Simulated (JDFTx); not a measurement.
# CuO (Pm-3m) in JDFTx: a series of runs, part 2 of 2

JDFTx 1.7.0 (patched build).

## 3. Relaxation of cell and atoms, PBE

The input, CuO.in:

```
lattice \
    4.8236215721     0.0000000000     0.0000000000 \
    0.0000000000     4.8236215721     0.0000000000 \
    0.0000000000     0.0000000000     4.8236215721
coords-type Cartesian
ion Cu     0.0000000000     0.0000000000     0.0000000000 1
ion O      2.4118107861     2.4118107861     2.4118107861 1

ion-species pseudo/Cu.upf
ion-species pseudo/O.upf
elec-cutoff 50 400
elec-ex-corr gga-PBE
kpoint-folding 6 6 6
elec-smearing Fermi 0.0018374661
elec-n-bands 19
electronic-SCF nIterations 100 energyDiffThreshold 1e-09
electronic-minimize nIterations 30 energyDiffThreshold 1e-7
forces-output-coords Cartesian
lattice-minimize nIterations 40 energyDiffThreshold 1e-6

dump-name run.$VAR
dump End Ecomponents EigStats BandEigs Kpoints Forces Stress
```

Potentials or basis: SPMS-PBE-1.0 with smoothed tails.

On the command line:

```bash
$ jdftx -c 1 -i CuO.in -o CuO.out
```

The program printed:

```text
*************** JDFTx 1.7.0 (patched build) ***************

Input parsed successfully to the following command list (including defaults):

basis kpoint-dependent
coords-type Cartesian
core-overlap-check vector
coulomb-interaction Periodic
davidson-band-ratio 1.1
dump End Forces BandEigs EigStats Ecomponents Stress Kpoints
dump-name run.$VAR
elec-cutoff 50 400
elec-eigen-algo Davidson
elec-ex-corr gga-PBE
elec-n-bands 19 1
elec-smearing Fermi 0.00183747
electronic-minimize  \
	dirUpdateScheme      FletcherReeves \
	linminMethod         DirUpdateRecommended \
	nIterations          30 \
	history              15 \
	knormThreshold       0 \
	maxThreshold         no \
	energyDiffThreshold  1e-07 \
	nEnergyDiff          2 \
	convergeAll          no \
	alphaTstart          1 \
	alphaTmin            1e-10 \
	updateTestStepSize   yes \
	alphaTreduceFactor   0.1 \
	alphaTincreaseFactor 3 \
	nAlphaAdjustMax      3 \
	wolfeEnergy          0.0001 \
	wolfeGradient        0.9 \
	abortOnFailedStep    no \
	fdTest               no
electronic-scf  \
	nIterations	100 \
	energyDiffThreshold	1e-09 \
	residualThreshold	1e-07 \
	mixFraction	0.5 \
	qMetric	0.8 \
	history	10 \
[... 639 lines left out ...]
SCF: Cycle:  0   F: -195.176570929021864   dF: +1.374e-09   |Residual|: 2.773e-05   |deigs|: 1.400e-07
	FillingsUpdate:  mu: +0.530417402  nElectrons: 25.000000
SCF: Cycle:  1   F: -195.176570929044829   dF: -2.296e-11   |Residual|: 2.927e-05   |deigs|: 7.582e-06
	FillingsUpdate:  mu: +0.530417325  nElectrons: 25.000000
SCF: Cycle:  2   F: -195.176570930588412   dF: -1.544e-09   |Residual|: 3.143e-06   |deigs|: 3.677e-06
	FillingsUpdate:  mu: +0.530417323  nElectrons: 25.000000
SCF: Cycle:  3   F: -195.176570930592646   dF: -4.235e-12   |Residual|: 3.315e-06   |deigs|: 1.655e-07
	FillingsUpdate:  mu: +0.530417441  nElectrons: 25.000000
SCF: Cycle:  4   F: -195.176570930596142   dF: -3.496e-12   |Residual|: 2.935e-06   |deigs|: 2.429e-07
SCF: Converged (|Delta E|<1.000000e-09 for 2 iters).

Setting wave functions to eigenvectors of Hamiltonian
LatticeMinimize: 	Wolfe criterion not satisfied: alpha: 0.167  (E-E0)/|gdotd0|: 0.0560976  gdotd/gdotd0: -0.252318 (taking cubic step)

-------- Electronic minimization -----------
Will mix electronic density at each iteration.
	FillingsUpdate:  mu: +0.530417441  nElectrons: 25.000000
	FillingsUpdate:  mu: +0.530414721  nElectrons: 25.000000
SCF: Cycle:  0   F: -195.176570930685216   dF: -3.070e-12   |Residual|: 8.715e-07   |deigs|: 1.145e-07
	FillingsUpdate:  mu: +0.530414560  nElectrons: 25.000000
SCF: Cycle:  1   F: -195.176570930680782   dF: +4.434e-12   |Residual|: 9.091e-07   |deigs|: 2.464e-07
	FillingsUpdate:  mu: +0.530414497  nElectrons: 25.000000
[... 3 further cycles ...]
SCF: Cycle:  5   F: -195.176570930681663   dF: +5.855e-12   |Residual|: 1.833e-08   |deigs|: 9.675e-08
	FillingsUpdate:  mu: +0.530414407  nElectrons: 25.000000
SCF: Cycle:  6   F: -195.176570930686893   dF: -5.230e-12   |Residual|: 5.467e-09   |deigs|: 9.270e-08
SCF: Converged (|Residual|<1.000000e-07 for 2 iters).

Setting wave functions to eigenvectors of Hamiltonian
# Lattice vectors:
R =
[      4.98256            0            0  ]
[            0      4.98256            0  ]
[            0            0      4.98256  ]
unit cell volume = 123.696
[... 19 lines left out ...]
# Energy components:
   Eewald =     -131.3831852660889581
       EH =       56.4684639201327556
     Eloc =     -130.2507379426115222
      Enl =      -57.6158316431653503
      Exc =      -25.7873688195048629
 Exc_core =        3.8525667906839716
       KE =       89.5408129331212876
-------------------------------------
     Etot =     -195.1752800274326773
       TS =        0.0012909032542153
-------------------------------------
        F =     -195.1765709306868928

LatticeMinimize: Iter:   6  F: -195.176570930686893  |grad|_K:  6.648e-06  alpha:  3.645e-02  linmin:  1.000e+00
LatticeMinimize: Converged (|Delta F|<1.000000e-06 for 2 iters).

#--- Lowdin population analysis ---
# oxidation-state Cu +0.975
# oxidation-state O -0.849

Dumping 'run.eigStats' ...
	eMin: -3.586792 at state 0 ( [ +0.000000 +0.000000 +0.000000 ] spin 0 )
	HOMO: +0.530155 at state 5 ( [ +0.000000 +0.166667 +0.333333 ] spin 0 )
	mu  : +0.530414
	LUMO: +0.532362 at state 14 ( [ +0.166667 +0.333333 +0.500000 ] spin 0 )
	eMax: +1.463130 at state 8 ( [ +0.000000 +0.333333 +0.500000 ] spin 0 )
	HOMO-LUMO gap: +0.002207
	Optical gap  : +0.020939 at state 18 ( [ +0.333333 +0.500000 +0.500000 ] spin 0 )
Done!
```

What came out:

* Free energy: -5311.0251 eV
* Relaxed volume: 9.16 Å³/atom
* Relaxed cell: a = 2.637 Å, b = 2.637 Å, c = 2.637 Å, α = 90.00°, β = 90.00°, γ = 90.00°
* Space group after relaxing (to 0.05 Å): Pm-3m (No. 221)
* Energy gained by relaxing: 51.5 meV/atom
* Ionic steps: 7
* Pressure after relaxing: 0.0 GPa
* Band gap on the k mesh: none (metal or under the smearing width)
* Loewdin charges: Cu +0.97; O -0.85 e

Step by step:
| step | energy change (eV) | largest force (eV/Å) | pressure (GPa) | volume (Å³) |
| --- | --- | --- | --- | --- |
| 1 | 0.0000 | 0.0000 | 21.33 | 16.63 |
| 2 | -0.0218 | 0.0000 | 18.57 | 16.81 |
| 3 | -0.1010 | 0.0000 | 2.53 | 18.07 |
| 4 | -0.1029 | 0.0000 | 0.41 | 18.29 |
| 5 | -0.1030 | 0.0000 | 0.08 | 18.32 |
| 6 | -0.1030 | 0.0000 | -0.01 | 18.33 |
| 7 | -0.1030 | 0.0000 | 0.00 | 18.33 |

Final structure:
```yaml
crystal:
  lattice:
    - [2.63666, 0.00000, 0.00000]
    - [0.00000, 2.63666, 0.00000]
    - [0.00000, 0.00000, 2.63666]
  atoms:
    - { symbol: Cu, position: [0.00000, 0.00000, 0.00000] }
    - { symbol: O, position: [0.50000, 0.50000, 0.50000] }
```

Caveat: the k mesh is coarse (spacing up to 0.41 Å⁻¹), so the values aren't converged; the plane waves are those of the starting cell, so after so large a change of volume the result is rough; an odd number of electrons without spin polarisation forces a metal; a magnetic or distorted state may lie lower; the run has no spin polarisation; semilocal functionals often make such compounds metallic where correlation or magnetic order opens a gap, which also shifts bond lengths. With open d or f shells a metallic result of PBE can be an artefact of self-interaction; +U or a hybrid may open a gap.

## 4. Relaxation of cell and atoms, PBE

Edit CuO.in of step 3 so:

```diff
@@ -10,3 +10,3 @@
 ion-species pseudo/O.upf
-elec-cutoff 50 400
+elec-cutoff 46 368
 elec-ex-corr gga-PBE
@@ -21,2 +21,2 @@
 dump-name run.$VAR
-dump End Ecomponents EigStats BandEigs Kpoints Forces Stress
+dump End Ecomponents EigStats BandEigs Kpoints Forces Stress ElecDensity Dtot KEdensity
```

Potentials or basis: unnamed-code-NC-SR-PBE with smoothed tails.

On the command line:

```bash
$ jdftx -c 1 -i CuO.in -o CuO.out
```

Results (log left out):

```
Free energy                            : -5489.7687 eV
Relaxed volume                         : 9.12 Å³/atom
Relaxed cell                           : a = 2.632 Å, b = 2.632 Å, c = 2.632 Å, α = 90.00°, β = 90.00°, γ = 90.00°
Space group after relaxing (to 0.05 Å) : Pm-3m (No. 221)
Energy gained by relaxing              : 48.6 meV/atom
Ionic steps                            : 6
Pressure after relaxing                : 0.0 GPa
Band gap on the k mesh                 : none (metal or under the smearing width)
Loewdin charges                        : Cu +0.97; O -0.85 e
```

The path:
```csv
step,energy change (eV),largest force (eV/Å),pressure (GPa),volume (Å³)
1,0.0000,0.0000,20.89,16.63
2,-0.0209,0.0000,18.19,16.80
3,-0.0958,0.0000,2.11,18.04
4,-0.0971,0.0000,0.25,18.21
5,-0.0971,0.0000,0.04,18.23
6,-0.0971,0.0000,0.01,18.23
```

Final structure:
```
Cu O
1.0
     2.63206    0.00000    0.00000
     0.00000    2.63206    0.00000
     0.00000    0.00000    2.63206
Cu O
1 1
Direct
  0.00000 0.00000 0.00000
  0.50000 0.50000 0.50000
```

Levels at points of the mesh, in eV from the Fermi level:
| k point | band 11 | band 12 | band 13 | band 14 | band 15 |
| --- | --- | --- | --- | --- | --- |
| (0.00, 0.00, 0.00) | -1.55 | -1.55 | -1.55 | 0.71 | 15.71 |
| (0.00, 0.00, 0.50) | -1.08 | 0.39 | 0.39 | 6.42 | 7.85 |
| (0.00, 0.50, 0.50) | -1.99 | -1.10 | -0.92 | 5.20 | 11.32 |
| (0.50, 0.50, 0.50) | 0.31 | 0.31 | 0.31 | 7.00 | 7.00 |

Caveat: the k mesh is coarse (spacing up to 0.41 Å⁻¹), so the values aren't converged; the plane waves are those of the starting cell, so after so large a change of volume the result is rough; an odd number of electrons without spin polarisation forces a metal; a magnetic or distorted state may lie lower; the run has no spin polarisation; semilocal functionals often make such compounds metallic where correlation or magnetic order opens a gap, which also shifts bond lengths.

## 5. The runs side by side

| potentials or basis | cutoff (eV) | gap on the mesh (eV) | pressure (GPa) | relaxed volume (Å³/atom) |
| --- | --- | --- | --- | --- |
| SG15-PBE-1.2 with smoothed tails | 1361 | none | 0.0 | 9.16 |
| SPMS-PBE-1.0 with smoothed tails | 1361 | none | 0.0 | 9.16 |
| unnamed-code-NC-SR-PBE with smoothed tails | 1252 | none | 0.0 | 9.12 |

Alike in all rows: task relaxation of cell and atoms; level PBE; no spin polarisation; cell relaxed; k mesh 6 × 6 × 6; smearing fermi-dirac 0.05 eV; the mesh is coarse, so values aren't converged.

Caveats: all runs use coarse meshes; the plane waves are those of the starting cell, so after so large a change of volume the result is rough; an odd number of electrons without spin polarisation forces a metal; a magnetic or distorted state may lie lower; the run has no spin polarisation; semilocal functionals often make such compounds metallic where correlation or magnetic order opens a gap, which also shifts bond lengths.

Absolute energies hang on the potentials; compare differences alone.
